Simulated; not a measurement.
## As started on an O site in monoclinic HfO2, 96 atoms, charge 0 (first site at 0.464, 0.419, 0.580 in fractions of the cell)

All numbers come from an electronic-structure code (PAW, plane waves, no spin–orbit coupling) at the single k point (¼, ¼, ¼) without its symmetry partners. The atoms were relaxed with PBEsol in a fixed cell; other functionals are single points on those atoms unless said otherwise. The valence top and gap of the host come from its small cell on a dense mesh, with the band extrema sought between the mesh points, lined up by the mean potential, PBEsol gap 3.97 eV, HSE06 gap 5.67 eV.

Cell: a = 10.192 Å, b = 10.353 Å, c = 10.541 Å, α = 90.00°, β = 99.61°, γ = 90.00°.

Nearest atoms after relaxation, from the placed atom (for vacancies from the middle of the vacant sites): Hf at 2.45 Å, Hf at 2.50 Å, O at 2.57 Å, O at 2.65 Å, Hf at 2.76 Å, O at 2.76 Å, Hf at 2.79 Å, O at 2.80 Å.

Chemical potentials μ are those of reference phases of the elements at zero temperature by the same functional (the usual solids, diamond for C, grey Sn, and the molecules H2, N2, O2, F2, Cl2, Br2 and S8).

```tsv
functional	E(defect) − E(host) − Σ nμ + q·E_VBM (eV)	monopole (eV)	alignment (eV)	formation energy at E_F = VBM (eV)	moment (μB)	wall time, shared host
PBEsol	8.85	0.00	0.00	8.85	1.0	18 s on NVIDIA GB200 (relaxation)
HSE06	9.37	0.00	0.00	9.37	1.0	110 s on NVIDIA GB200
```

HSE06 one-electron levels near the gap (the ten most localised at most), from the host's valence top:

```tsv
level (eV)	spin	filling	atoms sharing it	element of the atom with most weight
-0.14	up	1.00	16.9	O
-0.11	down	1.00	18.6	O
-0.07	up	1.00	20.2	O
-0.07	down	1.00	21.2	O
1.41	up	1.00	4.8	As
1.62	down	1.00	5.0	As
1.93	up	1.00	4.5	As
2.19	down	1.00	4.5	As
2.39	up	1.00	4.1	As
4.26	down	0.00	4.5	As
```

PBEsol tends to spread a hole over several anions where a hybrid would trap it on one, and single points on PBEsol atoms lack that distortion.

All elements are taken at their own reference at once; growth conditions shift these energies, within the limits that competing phases set.

One k point and a cell of this size can leave errors of several tenths of an eV in such numbers.
